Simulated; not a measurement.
## Zone-centre phonons of CdTe: input and output

Theory: DFT HSE06, scalar-relativistic, plane waves, PAW.

Launched with:
```bash
dft run input.yaml --threads 4 --pin off --max-ram 12288MiB --backend cpu --events-out ev --progress --plain --runs-dir out
```

Input (bare energies are in eV):
```yaml
crystal:
  lattice:
    - [0.0, 3.0366, 3.0366]
    - [3.0366, 0.0, 3.0366]
    - [3.0366, 3.0366, 0.0]
  atoms:
    - { symbol: Cd, position: [0.0, 0.0, 0.0] }
    - { symbol: Te, position: [0.5, 0.5, 0.5] }
basis:
  ecutwfc: 420
kpoints:
  mp_grid: { grid: [8, 8, 8] }
hamiltonian:
  xc: hse06
scf:
  occupations: { method: fermi_dirac, width: 0.15 }
output:
  eigenvalues: true
phonons:
  method: fd
  eigenvectors: true
  amplitude: 0.01
  supercell: [1, 1, 1]
```

Results section of the output:
```
--- Phonons: 2 displaced members + reference (amplitude 0.01 Å, Σ member SCF iterations 31) ---
  symmetry images taken by strict's conditions (phonons.symmetry_images: auto; settled by no image being taken that strict refuses)
  ASR residual: 2.823e-4 → 0.000e0 eV/Å²; symmetrization residual: 1.028e-4 eV/Å²
  largest component of a force at the reference: 6.8e-30 eV/Å
  ASR residual per site (eV/Å²): 2.82e-4 9.03e-5
  Γ frequencies (cm⁻¹): 0.00 0.00 0.00 66.57 66.57 66.57
  density of states and harmonic sums: on the 18×18×18 q-mesh, interpolated from the force constants of a 1×1×1 supercell (no non-analytic term)
  largest difference from the sums on the solved wave vectors: F 8.16e-1 eV, S 1.07e-3 and C_V 2.58e-4 eV/K
  zero-point energy: 0.017058 eV/cell skipped modes (ω ≤ 0): 3   left out of the sums: 8.57e-5 of the cell's modes: C_V's classical limit lies that fraction below 3 k_B per atom; for a crystal, a wire or a layer, F and S can be off by ...
```

The run took 55 s on 4 threads of Intel(R) Xeon(R) 6975P-C (Granite Rapids) (shared host), peak memory 4.2 GiB.

The cell is the ideal cubic rocksalt prototype; this isn't the usual structure of the compound. In a metal, frequencies and elastic constants depend on the k mesh and the smearing, soft modes and shear constants most. Spin–orbit coupling is left out, which matters for heavy elements.